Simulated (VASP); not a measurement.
# CdSe: relaxed cell and band gap, by functional

CdSe, F-43m (no. 216), 2 atoms in the cell.

| Functional | Volume (Å³/atom) | Change from the starting volume (fraction) | Gap, path and mesh (eV) | Time (s) |
|---|---|---|---|---|
| sregTM v3 | 29.12 | 0.006 | 0.86 | 181 |
| LAK | 30.44 | 0.052 | 1.22 | 244 |
| MS-RPBEl | 29.74 | 0.028 | 0.84 | 169 |
| rMS-PBEl | 29.53 | 0.020 | 0.86 | 165 |
| rMS-RPBEl | 29.75 | 0.028 | 0.84 | 164 |

Limits: Spin-orbit coupling is left out, and with elements this heavy it changes the gap.

## Input of the first row

INCAR.step1:
```
ALGO = Normal
EDIFF = 1E-5
ENCUT = 600
GGA = PE
GGA_COMPAT = F
ISIF = 2
ISMEAR = 0
KPAR = 2
LASPH = T
LCHARG = F
LREAL = F
LWAVE = T
NELM = 150
PREC = Accurate
SIGMA = 0.02
```

INCAR.step2:
```
ALGO = Normal
EDIFF = 1E-7
EDIFFG = -0.005
ENCUT = 600
GGA_COMPAT = F
IBRION = 2
ISIF = 3
ISMEAR = 0
ISTART = 1
KPAR = 2
LASPH = T
LCHARG = F
LMIXTAU = T
LREAL = F
LWAVE = F
METAGGA = SREGTM3
NELM = 150
NSW = 60
PREC = Accurate
SIGMA = 0.02
```

INCAR.step3, as INCAR.step2 but for:
```
- ISTART = 1
- NSW = 60
+ NSW = 40
```

INCAR.step4, as INCAR.step3 but for:
```
- EDIFFG = -0.005
- IBRION = 2
- ISIF = 3
- NSW = 40
+ ISIF = 2
+ NBANDS = 16
```

KPOINTS:
```
k-points
0
Gamma
  6 6 6
```

KPOINTS_OPT:
```
path GXWKGLUWLK,UX
8
line-mode
reciprocal
 0.0000000000  0.0000000000  0.0000000000  G
 0.5000000000  0.0000000000  0.5000000000  X

 0.5000000000  0.0000000000  0.5000000000  X
 0.5000000000  0.2500000000  0.7500000000  W

 0.5000000000  0.2500000000  0.7500000000  W
 0.3750000000  0.3750000000  0.7500000000  K

 0.3750000000  0.3750000000  0.7500000000  K
 0.0000000000  0.0000000000  0.0000000000  G

 0.0000000000  0.0000000000  0.0000000000  G
 0.5000000000  0.5000000000  0.5000000000  L

 0.5000000000  0.5000000000  0.5000000000  L
 0.6250000000  0.2500000000  0.6250000000  U

 0.6250000000  0.2500000000  0.6250000000  U
 0.5000000000  0.2500000000  0.7500000000  W

 0.5000000000  0.2500000000  0.7500000000  W
 0.5000000000  0.5000000000  0.5000000000  L

 0.5000000000  0.5000000000  0.5000000000  L
 0.3750000000  0.3750000000  0.7500000000  K

 0.6250000000  0.2500000000  0.6250000000  U
 0.5000000000  0.0000000000  0.5000000000  X
```

POSCAR.step1:
```
CdSe
1.0
    0.0000000000      3.0702711986      3.0702711986
    3.0702711986      0.0000000000      3.0702711986
    3.0702711986      3.0702711986      0.0000000000
Cd Se
1 1
Direct
    0.0000000000      0.0000000000      0.0000000000
    0.2500000000      0.2500000000      0.2500000000
```

Commands (each step's output is kept before the next begins):
```
cat potpaw_PBE.64/Cd/POTCAR potpaw_PBE.64/Se/POTCAR > POTCAR
cp INCAR.step1 INCAR
cp POSCAR.step1 POSCAR
mpirun -np 2 vasp_std > vasp.out
cp INCAR.step2 INCAR
mpirun -np 2 vasp_std > vasp.out
cp CONTCAR POSCAR
rm WAVECAR CHG
cp INCAR.step3 INCAR
mpirun -np 2 vasp_std > vasp.out
cp CONTCAR POSCAR
rm WAVECAR CHG
cp INCAR.step4 INCAR
mpirun -np 2 vasp_std > vasp.out
```

Changes of the last row against the first:
```
(steps 2 and 3 and 4)
- METAGGA = SREGTM3
+ METAGGA = RMSRPBEL
```

VASP 6.6.1 took 181 s on 2 cores (Intel Xeon Platinum 8488C (Sapphire Rapids)), a shared host.
